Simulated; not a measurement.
Level of theory: DFT PBE, scalar-relativistic, plane waves, PAW, and for the lanthanide a 4f-in-core norm-conserving potential. Settings: cutoff 660 eV, Γ-centred meshes spaced at most about 0.3 Å⁻¹, and about 0.25 Å⁻¹ or finer for metals (2π included), Gaussian smearing. No spin polarisation in the final relaxations.

All energies are static (0 K, no zero-point motion). All come from trial cells, and lower structures may exist.

Problem. These unrelaxed guesses for Nd₂GeB are each relaxed within their symmetry. Order them by the energy at which they end, lowest first.
1.

```cif
data_structure
_symmetry_space_group_name_H-M 'P-3m1'
_symmetry_Int_Tables_number 164
_cell_length_a 3.7419
_cell_length_b 3.7419
_cell_length_c 6.3334
_cell_angle_alpha 90.000
_cell_angle_beta 90.000
_cell_angle_gamma 120.000
_cell_volume 76.80
loop_
_atom_site_label
_atom_site_type_symbol
_atom_site_symmetry_multiplicity
_atom_site_Wyckoff_symbol
_atom_site_fract_x
_atom_site_fract_y
_atom_site_fract_z
_atom_site_occupancy
Nd1 Nd 2 d 0.33333 0.66667 0.23212 1
Ge1 Ge 1 a 0.00000 0.00000 0.00000 1
B1 B 1 b 0.00000 0.00000 0.50000 1
```

2.

```cif
data_structure
_symmetry_space_group_name_H-M 'P4/mmm'
_symmetry_Int_Tables_number 123
_cell_length_a 3.4626
_cell_length_b 3.4626
_cell_length_c 7.1710
_cell_angle_alpha 90.000
_cell_angle_beta 90.000
_cell_angle_gamma 90.000
_cell_volume 85.98
loop_
_atom_site_label
_atom_site_type_symbol
_atom_site_symmetry_multiplicity
_atom_site_Wyckoff_symbol
_atom_site_fract_x
_atom_site_fract_y
_atom_site_fract_z
_atom_site_occupancy
Nd1 Nd 2 g 0.00000 0.00000 0.76654 1
Ge1 Ge 1 c 0.50000 0.50000 0.00000 1
B1 B 1 d 0.50000 0.50000 0.50000 1
```

3.

```cif
data_structure
_symmetry_space_group_name_H-M 'P6/mmm'
_symmetry_Int_Tables_number 191
_cell_length_a 5.1784
_cell_length_b 5.1784
_cell_length_c 3.7722
_cell_angle_alpha 90.000
_cell_angle_beta 90.000
_cell_angle_gamma 120.000
_cell_volume 87.60
loop_
_atom_site_label
_atom_site_type_symbol
_atom_site_symmetry_multiplicity
_atom_site_Wyckoff_symbol
_atom_site_fract_x
_atom_site_fract_y
_atom_site_fract_z
_atom_site_occupancy
Nd1 Nd 2 c 0.33333 0.66667 0.00000 1
Ge1 Ge 1 a 0.00000 0.00000 0.00000 1
B1 B 1 b 0.00000 0.00000 0.50000 1
```

4.

```cif
data_structure
_symmetry_space_group_name_H-M 'P4/mmm'
_symmetry_Int_Tables_number 123
_cell_length_a 4.4698
_cell_length_b 4.4698
_cell_length_c 3.7404
_cell_angle_alpha 90.000
_cell_angle_beta 90.000
_cell_angle_gamma 90.000
_cell_volume 74.73
loop_
_atom_site_label
_atom_site_type_symbol
_atom_site_symmetry_multiplicity
_atom_site_Wyckoff_symbol
_atom_site_fract_x
_atom_site_fract_y
_atom_site_fract_z
_atom_site_occupancy
Nd1 Nd 2 f 0.50000 0.00000 0.00000 1
Ge1 Ge 1 d 0.50000 0.50000 0.50000 1
B1 B 1 a 0.00000 0.00000 0.00000 1
```

Solution. 1 (ends in P-3m1, 0 meV/atom), 2 (ends in P4/mmm, 34 meV/atom), 4 (ends in P4/mmm, 252 meV/atom), 3 (ends in P6/mmm, 0.71 eV/atom).

Cells relaxed within their symmetry can be saddle points. Some types were kept out of the candidates beforehand, so the set may lack a known form.

The lanthanide is trivalent by construction, without f bands, f moments or other valences.

Time and hardware: 4 of the runs behind this (PBE cell relaxation; inputs of 4 atoms) took 5.4 to 8.3 min of wall time each, on one thread of Intel Xeon at 2.5 GHz (Skylake/Cascade Lake). Launch command: `dft run input.yaml --threads 1 --pin off --max-ram 2560MiB --backend cpu --events-out ev --progress --plain --runs-dir out`. The hosts were shared with other jobs. The program was a development build.
